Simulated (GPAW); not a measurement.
Runs of GPAW 26.7.0 on TiSe. It takes space group Pm-3m (No. 221, cubic). Conventional cell: a = 3.204 Å, b = 3.204 Å, c = 3.204 Å, α = 90.00°, β = 90.00°, γ = 90.00°. Around Ti (site symmetry m-3m) lie 8 Se at 2.77 Å. Se (site symmetry m-3m) is surrounded by 8 Ti at 2.77 Å. The cell was built by a generator and needn't be a form met in nature.

| level | potentials or basis | eigensolver | gap on the mesh (eV) | pressure (GPa) | relaxed volume (Å³/atom) |
| --- | --- | --- | --- | --- | --- |
| BLYP | PAW data sets generated in the run's folder for this functional, pw | davidson | none | 0.0 | 17.50 |
| AM05 | PAW data sets generated in the run's folder for this functional, pw | - | none | 0.0 | 15.64 |
| SCAN | GPAW PAW data sets (gpaw-data 1.2.1), pw | - | none | 0.0 | 16.24 |
| PBEsol | PAW data sets generated in the run's folder for this functional, pw | - | none | 0.0 | 15.72 |
| LDA | the program's PAW data sets (release 1.2.1) made for this functional, pw | - | none | 0.0 | (b) |
| PW91 | PAW data sets generated in the run's folder for this functional, pw | - | none | 0.1 | - |
| r2SCAN | GPAW PAW data sets (gpaw-data 1.2.1), pw | - | none | 0.0 | (a) |

Alike in all rows: task relaxation of cell and atoms; no spin polarisation; cell relaxed; k mesh 7 × 7 × 7; cutoff (eV) 600; smearing fermi-dirac 0.05 eV.

Estimate the missing entries.

(a) 16.36; (b) 15.31.

Caveats: the real-space grid changes only in steps as the cell moves; the PAW data sets were made with another functional, which shifts forces and pressure a little (some runs); the relaxation stopped at its first step, so nothing moved (some runs).

A k mesh can miss the band edges, and the runs leave out spin-orbit coupling on Se.

A gap of «none» marks a metal or a gap under the smearing width.

Runs at the PBE level aren't shown here.

Wall time of the runs with 2 atoms in the input: PW91 cell relaxation, 4.9 s; BLYP cell relaxation, 11 s; LDA cell relaxation, 12 s; PBEsol cell relaxation, 12 s; AM05 cell relaxation, 13 s; SCAN cell relaxation, 24 s; r2SCAN cell relaxation, 25 s. They ran on one thread of AMD EPYC 9R45 (Zen 5). This isn't a like-for-like benchmark. The hosts were shared with other jobs.
